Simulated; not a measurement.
This script drives the Python package of the program (0.2.0).

`gebi3.py`
```python
'''GeBi3 on common prototypes, each relaxed.'''

import warnings

import dft as az
import numpy as np
import spglib


def fe3al(A, B, a):
    return (
        az.Lattice.fcc(a)
        .space_group(225)
        .atom(A, (0, 0, 0))
        .atom(B, (0.5, 0.5, 0.5))
        .atom(B, (0.25, 0.25, 0.25))
        .primitive()
    )


def cu3au(first, second, a):
    return (
        az.Lattice.cubic(a)
        .space_group(221)
        .atom(first, (0, 0, 0))
        .atom(second, (0, 0.5, 0.5))
    )


def reo3(a_site, b_site, a):
    return (
        az.Lattice.cubic(a)
        .space_group(221)
        .atom(a_site, (0, 0, 0))
        .atom(b_site, (0.5, 0, 0))
    )


def solve(name, crystal):
    calc = crystal.calculation()
    calc = calc.basis(550)
    calc = calc.kpoints(spacing=0.33)
    calc = calc.occupations('fermi_dirac', width=0.05)
    calc = calc.stress()
    calc = calc.band_table()
    calc = calc.relax(force_tolerance=0.01, max_steps=40, cell=True)
    return calc.run(threads=1)

def relaxed_twice(name, crystal):
    # the second pass draws mesh and plane waves anew for the relaxed cell
    first = solve(name, crystal)
    again = az.Crystal(lattice=az.Lattice.of(first.lattice.cell_ang))
    for site in first.report['lattice']['sites']:
        again = again.atom(site['symbol'], site['position_frac'])
    return solve(name, again)


def space_group(outcome):
    sites = outcome.report['lattice']['sites']
    kinds = sorted({site['symbol'] for site in sites})
    cell = (outcome.lattice.cell_ang, [site['position_frac'] for site in sites], [kinds.index(site['symbol']) for site in sites])
    return spglib.get_spacegroup(cell, symprec=0.01)


def volume_per_atom(outcome):
    return abs(np.linalg.det(outcome.lattice.cell_ang)) / len(outcome.lattice.sites)


def pressure_gpa(outcome):
    return float(np.trace(outcome.report['stress_gpa']) / 3)

# a is a first guess in angstrom
warnings.simplefilter('ignore', az.DeckWarning)

phases = {}
phases['Fe3Al'] = fe3al('Ge', 'Bi', 7.73)
phases['Cu3Au'] = cu3au('Ge', 'Bi', 4.87)
phases['ReO3'] = reo3('Ge', 'Bi', 5.32)

done = {}
for name, crystal in phases.items():
    try:
        done[name] = relaxed_twice(name, crystal)
    except az.NonConvergedError as error:
        print(name, 'did not converge:', str(error)[:120])

energy = {name: o.report['energy_sigma0_ev'] / len(o.lattice.sites) for name, o in done.items()}
lowest = min(energy.values())
rows = [(name, len(o.lattice.sites), 1000 * (energy[name] - lowest), space_group(o), volume_per_atom(o), pressure_gpa(o)) for name, o in done.items()]
rows.sort(key=lambda row: row[2])
print('     phase       atoms  dE (meV/atom)  space group  V (A^3/atom)     P (GPa)')
for row in rows:
    print(f'{str(row[0]):>10}  {row[1]:10d}  {row[2]:13.1f}  {str(row[3]):>11}  {row[4]:12.3f}  {row[5]:10.2f}')
print('order:', ' < '.join(row[0] for row in rows))
```

It is started by `python gebi3.py`. Estimate its wall time and peak memory on 1 thread of Arm Neoverse V1, with other jobs on the host.

It took about 81 s, with a peak of 0.58 GiB, for 6 runs of the engine.

```console
$ python gebi3.py
     phase       atoms  dE (meV/atom)  space group  V (A^3/atom)     P (GPa)
     Fe3Al           4            0.0  Fm-3m (225)        28.868       -0.00
     Cu3Au           4           80.9  Pm-3m (221)        29.310       -0.01
      ReO3           4          528.3  Pm-3m (221)        43.738        0.01
order: Fe3Al < Cu3Au < ReO3
```

Notes:
- For the metals among these phases the mesh is modest: differences between phases can be off by up to 40 meV an atom.
- Pressure is positive in compression.
- Spin-orbit coupling, which matters for elements this heavy, is left out.
- No functional is typed, so the default, PBE, holds.
- The cells are built on prototypes, so most aren't the phase found in nature. Rows bear the name of their start, and a relaxation keeps or raises the symmetry. Differences under about 40 meV an atom lie within the error of mesh and functional.
